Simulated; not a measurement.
Two free-standing sheets computed with an electronic-structure code: MoS2 (2H monolayer, relaxed with r2SCAN, a = 3.184 Å); WS2 (2H monolayer, relaxed with r2SCAN, a = 3.180 Å). These are one-electron levels of isolated sheets against the vacuum level; interface dipoles and quasiparticle corrections are left out. (Simulation; no magnetic order is allowed.)

```tsv
level	MoS2 valence top (eV)	MoS2 conduction bottom (eV)	WS2 valence top (eV)	WS2 conduction bottom (eV)
PBE	-5.91	-4.32	-5.73	-3.93
r2SCAN	-6.11	-4.43	-5.92	-4.01
HSE06	-6.39	-4.29	-6.14	-3.85
HSE06+SOC	-6.31	-4.30	-5.87	-3.86
PBE0	-6.75	-3.97	-6.48	-3.53
```

(1) Work out the band offsets of the pair with HSE06+SOC.

(2) Which type of alignment is that, and where do carriers collect?

(3) What is the lattice mismatch?

(4) Do the edges of WS2 straddle the water redox levels at pH 0, −4.44 and −5.67 eV?

Results:

(1) Valence offset: -5.87 − (-6.31) = 0.44 eV, with WS2 on top. Conduction offset: |-4.30 − (-3.86)| = 0.44 eV, with MoS2 lower.

(2) Type II: holes collect in WS2 and electrons in MoS2, across an interlayer gap of -4.30 − (-5.87) = 1.57 eV. All levels in the table give this type.

(3) (3.180 − 3.184)/3.184 = -0.1 %, small enough for a commensurate stack with little strain.

(4) The conduction bottom, -3.86 eV, lies 0.58 eV above H⁺/H₂, and the valence top, -5.87 eV, 0.20 eV below O₂/H₂O: yes, before overpotentials and solvation.

Only the levels marked +SOC include spin-orbit coupling.

The meshes of the hybrids are coarse, so their gaps aren't converged to the digits shown.

Cost: 14 timed runs behind this (inputs of 3 atoms) needed 5.4 s to 6.7 min of wall time each (median 43 s), on 2 to 4 threads of AMD EPYC 7R13 (Zen 3) or Arm Neoverse N1, plus one NVIDIA H100 GPU for 5 of the runs. Of these: PBE band structure (2 runs), 5.4 to 8.2 s each on 2 to 4 threads; PBE0 single point (2 runs), 73 s to 1.8 min each on 2 to 4 threads, plus one NVIDIA H100 GPU for one of the runs. This isn't a like-for-like benchmark. The hosts were shared, and the program was a development build.
